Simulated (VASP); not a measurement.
# Hf: STM pictures by Tersoff and Hamann

Hf, slab, 8 atoms in the cell. PBE, Tersoff-Hamann STM maps; PAW potentials Hf_pv (PBE set).

## Input

INCAR.step1:
```
  PREC = Accurate
  ENCUT = 300
  EDIFF = 1E-7
  ISMEAR = 0
  SIGMA = 0.02
  LASPH = True
  LREAL = False
  ALGO = Normal
  NELM = 120
  LWAVE = True
  LCHARG = False
  NBANDS = 56
  KPAR = 4
  GGA = PE
  LMAXMIX = 4
```

INCAR.step2, as INCAR.step1 but for:
```
- LWAVE = True
- KPAR = 4
+ ISTART = 1
+ LWAVE = False
+ LPARD = True
+ NBMOD = -3
+ EINT = -0.3 0
```

INCAR.step3, as INCAR.step2 but for:
```
- EINT = -0.3 0
+ EINT = 0 0.3
```

INCAR.step4 to INCAR.step5 change the same tag again: EINT = -0.6 0, 0 0.6.

KPOINTS:
```
Automatic mesh
0
Gamma
  20 13 1
  0 0 0
```

POSCAR:
```
Hf
1.0
    3.1966985242      0.0000000000      0.0000000000
    0.0000000000      5.0578000000      0.0000000000
    0.0000000000      0.0000000000     24.2280737675
Hf
8
Direct
    0.0000000000      0.7500000000      0.3095582452
    0.5000000000      0.2500000000      0.3476465962
    0.4999999999      0.7500000000      0.4238232981
    0.0000000000      0.2500000000      0.4619116490
    0.0000000000      0.7500000000      0.5380883510
    0.5000000000      0.2500000000      0.5761767019
    0.4999999999      0.7500000000      0.6523534038
    0.0000000000      0.2500000000      0.6904417548
```

Commands (each step's output is kept before the next begins):
```
cat potpaw_PBE.64/Hf_pv/POTCAR > POTCAR
cp INCAR.step1 INCAR
mpirun -np 4 vasp_std > vasp.out
cp INCAR.step2 INCAR
mpirun -np 1 vasp_std > vasp.out
mv PARCHG PARCHG.sample_bias_-0.3_V
cp INCAR.step3 INCAR
mpirun -np 1 vasp_std > vasp.out
mv PARCHG PARCHG.sample_bias_+0.3_V
cp INCAR.step4 INCAR
mpirun -np 1 vasp_std > vasp.out
mv PARCHG PARCHG.sample_bias_-0.6_V
cp INCAR.step5 INCAR
mpirun -np 1 vasp_std > vasp.out
mv PARCHG PARCHG.sample_bias_+0.6_V
```

## Result

STM maps: mean density at the tip's height over the top atom, largest over smallest, height range of the constant-current surface, and where the map is brightest:

| Picture | Height (Å) | Mean (e/Å³) | Contrast | Corrugation (Å) | Brightest near |
|---|---|---|---|---|---|
| sample bias -0.3 V | 2 | 2.49e-03 | 5.85 | 1.22 | Hf at 1.6 Å |
| sample bias -0.3 V | 3 | 4.03e-04 | 3.35 | 0.68 | Hf at 1.6 Å |
| sample bias -0.3 V | 4 | 5.53e-05 | 2.10 | 0.39 | Hf at 1.6 Å |
| sample bias +0.3 V | 2 | 4.19e-03 | 7.15 | 1.20 | Hf at 1.6 Å |
| sample bias +0.3 V | 3 | 6.80e-04 | 3.92 | 0.80 | Hf at 1.6 Å |
| sample bias +0.3 V | 4 | 9.85e-05 | 2.31 | 0.45 | Hf at 1.6 Å |
| sample bias -0.6 V | 2 | 3.67e-03 | 4.77 | 0.99 | Hf at 1.6 Å |
| sample bias -0.6 V | 3 | 5.83e-04 | 2.97 | 0.58 | Hf at 1.6 Å |
| sample bias -0.6 V | 4 | 7.95e-05 | 1.95 | 0.35 | Hf at 1.6 Å |
| sample bias +0.6 V | 2 | 7.93e-03 | 5.86 | 1.17 | Hf at 0.0 Å |
| sample bias +0.6 V | 3 | 1.36e-03 | 3.37 | 0.71 | Hf at 1.6 Å |
| sample bias +0.6 V | 4 | 2.03e-04 | 2.17 | 0.42 | Hf at 1.6 Å |

Constant-height map, sample bias -0.3 V, 2 Å over the top atom, scaled to its maximum; rows along a, columns along b:

| 0 | 1 | 2 | 3 | 4 | 5 | 6 | 7 | 8 | 9 | 10 | 11 |
|---|---|---|---|---|---|---|---|---|---|---|---|
| 0.38 | 0.55 | 0.74 | 0.83 | 0.74 | 0.55 | 0.38 | 0.26 | 0.19 | 0.17 | 0.19 | 0.26 |
| 0.39 | 0.57 | 0.76 | 0.85 | 0.76 | 0.57 | 0.39 | 0.27 | 0.20 | 0.17 | 0.20 | 0.27 |
| 0.42 | 0.60 | 0.80 | 0.89 | 0.80 | 0.60 | 0.42 | 0.28 | 0.21 | 0.18 | 0.21 | 0.28 |
| 0.46 | 0.65 | 0.85 | 0.94 | 0.85 | 0.65 | 0.46 | 0.31 | 0.22 | 0.20 | 0.22 | 0.31 |
| 0.49 | 0.69 | 0.88 | 0.97 | 0.88 | 0.69 | 0.49 | 0.33 | 0.24 | 0.21 | 0.24 | 0.33 |
| 0.51 | 0.72 | 0.91 | 0.99 | 0.91 | 0.72 | 0.51 | 0.35 | 0.25 | 0.22 | 0.25 | 0.35 |
| 0.52 | 0.72 | 0.92 | 1.00 | 0.92 | 0.72 | 0.52 | 0.35 | 0.25 | 0.22 | 0.25 | 0.35 |
| 0.51 | 0.72 | 0.91 | 0.99 | 0.91 | 0.72 | 0.51 | 0.35 | 0.25 | 0.22 | 0.25 | 0.35 |
| 0.49 | 0.69 | 0.88 | 0.97 | 0.88 | 0.69 | 0.49 | 0.33 | 0.24 | 0.21 | 0.24 | 0.33 |
| 0.46 | 0.65 | 0.85 | 0.94 | 0.85 | 0.65 | 0.46 | 0.31 | 0.22 | 0.20 | 0.22 | 0.31 |
| 0.42 | 0.60 | 0.80 | 0.89 | 0.80 | 0.60 | 0.42 | 0.28 | 0.21 | 0.18 | 0.21 | 0.28 |
| 0.39 | 0.57 | 0.76 | 0.85 | 0.76 | 0.57 | 0.39 | 0.27 | 0.20 | 0.17 | 0.20 | 0.27 |

Limits: the tip is a point and the surface isn't relaxed; spin-orbit coupling is left out, which changes bands, gaps and masses where heavy elements take part.

VASP 6.6.1 took 818 s on 4 cores (Intel Xeon Platinum 8488C (Sapphire Rapids)), a shared host.
